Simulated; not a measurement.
A first try at a comparison of enthalpies under pressure of two structures of Au, using the Python package of the program (0.2.0).

The script, `run_transition.py`:
```python
"""Pressure at which two phases of Au cross."""

import warnings

import dft as az
import numpy as np
import pandas as pd


def diamond(first, a):
    return az.Crystal.diamond(first, a=a)


def bcc(a_site, a):
    return az.Crystal.bcc(a_site, a=a)


def compute(name, crystal, pressure=0.0):
    calc = crystal.calculation()
    calc = calc.functional("PBE")
    calc = calc.basis(17 * az.Ha)
    calc = calc.kpoints(spacing=0.14)
    calc = calc.occupations("gaussian", width=0.1)
    calc = calc.relax(force_tolerance=0.01, max_steps=30, cell=True, pressure=pressure)
    return calc.run(threads=1)


def volume_per_atom(outcome):
    return abs(np.linalg.det(outcome.lattice.cell_ang)) / len(outcome.lattice.sites)

warnings.simplefilter("ignore", az.DeckWarning)

phases = {}
phases["diamond"] = diamond("Au", 5.6)
phases["bcc"] = bcc("Au", 3.23)

# enthalpy per atom at each pressure
pressures = [0, 15, 30, 45]
enthalpy, volume = {name: [] for name in phases}, {name: [] for name in phases}
for p in pressures:
    for name, crystal in phases.items():
        o = compute(name, crystal, pressure=p)
        volume[name].append(volume_per_atom(o))
        enthalpy[name].append(o.report["energy_sigma0_ev"] / len(o.lattice.sites) + p * volume[name][-1])
gap = np.array(enthalpy["bcc"]) - np.array(enthalpy["diamond"])
rows = [(p, va, vb, 1000 * d) for p, va, vb, d in zip(pressures, volume["diamond"], volume["bcc"], gap)]
print(pd.DataFrame(rows, columns=["P (GPa)", "V diamond (A^3/atom)", "V bcc (A^3/atom)", "H(bcc) - H(diamond) (meV/atom)"]).round(4).to_string(index=False))
crossings = [p0 - g0 * (p1 - p0) / (g1 - g0) for p0, p1, g0, g1 in zip(pressures, pressures[1:], gap, gap[1:]) if g0 * g1 < 0]
print("crossing near", [round(float(p), 1) for p in crossings], "GPa") if crossings else print("no crossing in this range")
```

```console
$ python run_transition.py
 P (GPa)  V diamond (A^3/atom)  V bcc (A^3/atom)  H(bcc) - H(diamond) (meV/atom)
       0               29.2491           18.0006                       -697.4348
      15               24.6164           16.5524                    -121775.9208
      30               22.4485           15.6191                    -205865.7377
      45               21.0227           14.9259                    -275509.4238
no crossing in this range
```

The script ran to its end, but the result can't be trusted. Why?

The fault: the PV term multiplies GPa by cubic angstrom with no conversion to eV. The correction:

```diff
--- before
+++ after
@@ -43,3 +43,3 @@
         volume[name].append(volume_per_atom(o))
-        enthalpy[name].append(o.report["energy_sigma0_ev"] / len(o.lattice.sites) + p * volume[name][-1])
+        enthalpy[name].append(o.report["energy_sigma0_ev"] / len(o.lattice.sites) + p * volume[name][-1] / 160.21766)
 gap = np.array(enthalpy["bcc"]) - np.array(enthalpy["diamond"])
```

With that change:

Running `python run_transition.py` prints:
```text
 P (GPa)  V diamond (A^3/atom)  V bcc (A^3/atom)  H(bcc) - H(diamond) (meV/atom)
       0               29.2491           18.0006                       -697.4348
      15               24.6164           16.5524                      -1569.6573
      30               22.4485           15.6191                      -2260.6231
      45               21.0227           14.9259                      -2863.3326
no crossing in this range
```

Total energies depend on the potentials; only differences at equal settings carry meaning. At a fixed pressure a relaxation lowers the enthalpy F + PV, while F alone can rise. Spin-orbit coupling, which matters for elements this heavy, is left out. Only these two structures are compared, at zero temperature and with their symmetry kept; either may be hypothetical, and another phase may be lower than both. Differences under about 40 meV an atom lie within the error of mesh and functional. The cells are prototypes set up for this calculation and needn't exist. The whole script took 2.5 min on 1 thread of Arm Neoverse V2 (shared host), peak memory 0.58 GiB.
